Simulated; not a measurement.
**Si (hcp type): a single-point run**

The task is a single-point run on Si (hcp type). The structure is shown as the input types it.

Computed with an electronic-structure code (DFT, PBEsol, all-electron LAPW, scalar-relativistic, unless a step's input says otherwise).

1 further run of the same task is left out (set aside as unsound or not needed).

### 1 The starting structure

Symmetry: P6_3/mmc, No. 194, hexagonal system. The conventional cell has a = 2.725 Å, b = 2.725 Å, c = 4.633 Å, α = 90.00°, β = 90.00°, γ = 120.00°. Around Si (site symmetry -6m2) lie 12 Si at 2.72 to 2.80 Å.

Coordinates:

```
CELL_PARAMETERS angstrom
2.72494 0.00000 0.00000
-1.36247 2.35987 0.00000
0.00000 0.00000 4.63273
ATOMIC_POSITIONS crystal
Si 0.33333 0.66667 0.25000
Si 0.66667 0.33333 0.75000
```

### 2 The calculation

The input, input.yaml:

```yaml
crystal:
  lattice:
    - [2.7249406484, 0.0, 0.0]
    - [-1.3624703242, 2.3598678253, 0.0]
    - [0.0, 0.0, 4.6327345904]
  atoms:
    - { symbol: Si, position: [0.3333333333, 0.6666666667, 0.25] }
    - { symbol: Si, position: [0.6666666667, 0.3333333333, 0.75] }
kpoints:
  mp_grid: { grid: [15, 15, 8] }
scf:
  occupations: { method: fixed }
  max_iter: 100
hamiltonian:
  xc: pbesol
  pseudopotentials: { kind: all_electron, lapw: { basis_error: 0.001 } }
output:
  forces: true
  stress: true
  eigenvalues: true
```

On the command line:

```console
dft run input.yaml --threads 1 --pin off --max-ram 2048MiB --backend cpu --events-out ev --progress --plain --runs-dir out
```

What happens when this is run?

The program finished normally, with warnings (band overlap at count, metallic iterate, unresolved pair at count). Its log warns: «a fill by count may have filled part of one level: at k-index 0 the highest filled band, 20.509674 eV, and the lowest empty band, 20.509674 eV, stand 3.197e-13 eV apart ...»

The suspect setting: scf.occupations.method is fixed; scf.occupations.width is missing. What could go wrong: fixed occupations where they can't hold. The run converged, but that does not make its result sound.

Run again and compare: set scf.occupations.method to fermi_dirac and scf.occupations.width to 0.05.

Time and hardware: of two timed runs behind this (inputs of 2 atoms), the shorter took 4 s of wall time and the longer 6 s, on one thread (processor not recorded). The program was a development build.
